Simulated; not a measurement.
**Guessed and relaxed cells of Ga2O3**

Recipe of this trial structure of Ga2O3: ordered vacancies on the cation sites of zinc blende (Imm2, No. 44) (occupants of the shared sites, in ratio, Ga: 2, vacant: 1). The dimensions are guesses.

start.cif

```cif
data_structure
_symmetry_space_group_name_H-M 'Imm2'
_symmetry_Int_Tables_number 44
_cell_length_a 3.0888
_cell_length_b 9.2664
_cell_length_c 4.3682
_cell_angle_alpha 90.000
_cell_angle_beta 90.000
_cell_angle_gamma 90.000
_cell_volume 125.03
loop_
_atom_site_label
_atom_site_type_symbol
_atom_site_symmetry_multiplicity
_atom_site_Wyckoff_symbol
_atom_site_fract_x
_atom_site_fract_y
_atom_site_fract_z
_atom_site_occupancy
Ga1 Ga 4 d 0.50000 0.16667 0.50000 1
O1 O 4 d 0.00000 0.16667 0.75000 1
O2 O 2 b 0.50000 0.00000 0.25000 1
```

Computed with DFT PBE, scalar-relativistic, plane waves, PAW. Cutoff 420 eV, Gaussian smearing, Γ-centred meshes. Cell and atoms relax first on a coarse mesh and then on a converged one. In between, the cell is made exact in the group found at 0.06 Å. The steps can't lower the symmetry of their start. No spin polarisation.

end.cif

```cif
data_structure
_symmetry_space_group_name_H-M 'Imm2'
_symmetry_Int_Tables_number 44
_cell_length_a 3.1633
_cell_length_b 10.0005
_cell_length_c 4.7478
_cell_angle_alpha 90.000
_cell_angle_beta 90.000
_cell_angle_gamma 90.000
_cell_volume 150.20
loop_
_atom_site_label
_atom_site_type_symbol
_atom_site_symmetry_multiplicity
_atom_site_Wyckoff_symbol
_atom_site_fract_x
_atom_site_fract_y
_atom_site_fract_z
_atom_site_occupancy
Ga1 Ga 4 d 0.50000 0.16395 0.50180 1
O1 O 4 d 0.00000 0.21096 0.69639 1
O2 O 2 b 0.50000 0.00000 0.35361 1
```

The symmetry stays Imm2 (No. 44). The volume per atom grows by 20.1 %, from 12.5 to 15.0 Å³. The shortest distance goes from 1.89 Å (Ga–O) to 1.78 Å (Ga–O). The energy falls by about 0.15 eV/atom (the start's value is from the coarse mesh).

* Volume per atom: 15.02 Å³
* Density: 4.14 g/cm³
* Formation energy: −1.747 eV/atom
* Gap on the 10×10×10 mesh of the 5-atom cell: 1.62 eV

Formation energies are uncorrected and refer to the elements' standard structures at the same level (O₂ as a molecule). Whether it is stable depends on the other phases of the system, which aren't compared here.

The last run used Gaussian smearing of 0.02 eV. Kohn–Sham gaps at this level usually fall short of measured ones. Symmetry constrained the relaxation, so the result can be a saddle point. In all, the 3 runs took 4.2 min on 1 thread of Intel(R) Xeon(R) Platinum 8488C (Sapphire Rapids), on a shared host.
